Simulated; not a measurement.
A 5-atom cell of SrZrO₃ built on the cubic perovskite structure (relaxed group Pm-3m) was relaxed with 3 functionals, cell and atoms free, the symmetry of the start kept (meshes: PBE 6×6×6, r2SCAN 6×6×6, PBEsol 6×6×6). The cell comes from a prototype generator: it can be a known phase or a hypothetical one. Spin polarisation is off.

The PBEsol result:
Space group Pm-3m (No. 221). a = 4.130 Å, b = 4.130 Å, c = 4.130 Å, α = 90.00°, β = 90.00°, γ = 90.00°
```tsv
atom	site	symmetry	x	y	z
Sr	1a	m-3m	0.0000	0.0000	0.0000
Zr	1b	m-3m	0.5000	0.5000	0.5000
O	3c	4/mm.m	0.5000	0.0000	0.5000
```

The symmetry is Pm-3m (No. 221, cubic); a = 4.130 Å in the conventional setting, 14.09 Å³ an atom. Around Sr lie 12 O at 2.92 Å; around Zr lie 6 O at 2.06 Å; around O lie 2 Zr at 2.06 Å and 4 Sr at 2.92 Å.

**Question.** Order the functionals by the relaxed volume, smallest first.
A. r2SCAN
B. PBE
C. PBEsol

**Answer.** C (14.09 Å³/atom), A (14.27 Å³/atom), B (14.52 Å³/atom).

**Question.** What lattice does PBE give?

**Answer.** a = 4.172 Å; the volume differs by +3.1 % from PBEsol's. Sr is surrounded by 12 O at 2.95 Å; Zr is surrounded by 6 O at 2.09 Å; O is surrounded by 2 Zr at 2.09 Å and 4 Sr at 2.95 Å.

**Question.** How does the cell change with r2SCAN?

**Answer.** a = 4.148 Å; the volume differs by +1.3 % from PBEsol's. Around Sr lie 12 O at 2.93 Å; around Zr lie 6 O at 2.07 Å; around O lie 2 Zr at 2.07 Å and 4 Sr at 2.93 Å.

**Question.** Held at the r2SCAN cell, what mean stress does PBE find, and does its sign point to its own minimum?

**Answer.** Yes. PBE +2.80 GPa, and its relaxed volume is +1.8 % from r2SCAN's. Compression counts positive, so a positive stress asks for a larger cell.

Wall-clock times with 5 atoms in the input: PBE band structure, 1.8 s; PBE relaxation, 4.8 s; PBEsol relaxation, 4.8 s; r2SCAN relaxation, 6.3 s. They ran on 2 threads of AMD EPYC 7R13 (Zen 3). Launch command: `dft run input.yaml --threads 2 --pin off --max-ram 20275MiB --backend cpu --events-out ev --progress --plain --runs-dir out`. This isn't a like-for-like benchmark. The hosts were shared with other jobs. The program was a development build.
